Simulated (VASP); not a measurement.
SiO2: single point with PBE+D3(BJ)

The system is SiO2, a slab with vacuum.

```
CELL_PARAMETERS angstrom
2.41692 0.00000 0.00000
-1.20846 2.09311 0.00000
0.00000 0.00000 32.00000
ATOMIC_POSITIONS crystal
Si 0.00000 0.00000 0.50000
O 0.33333 0.66667 0.53203
O 0.66667 0.33333 0.46797
```

The cell was built by a generator and needn't be a form met in nature.

```yaml
Program: VASP 6.6.1
Task: single point
Functional: PBE
Dispersion: D3(BJ)
Potentials_or_basis: VASP PAW PBE potentials, release 64 (Si, O)
Cutoff: 520 eV
k_mesh: 9 × 9 × 1
Occupations: gaussian, width 0.1 eV
Spin: no spin polarisation
```

- Largest force: 1.116 eV/Å
- Band gap on the k mesh: 8.14 eV, direct
- Dispersion energy per atom: -0.160 eV

Forces in eV/Å, atoms in the order of the input:
```
Si   0.000  0.000  0.000
O    0.000  0.000 -1.116
O    0.000  0.000  1.116
```

Levels at points of the mesh, in eV from the valence-band top:
```csv
k point,band 5,band 6,band 7,band 8,band 9,band 10,band 11,band 12
"(0.00, 0.00, 0.00)",-1.01,-1.01,0.00,0.00,8.14,8.83,9.05,9.33
```

It took 20 s on 1 thread of Intel(R) Xeon(R) 6975P-C (Granite Rapids), on a shared host, peak memory 0.27 GiB.
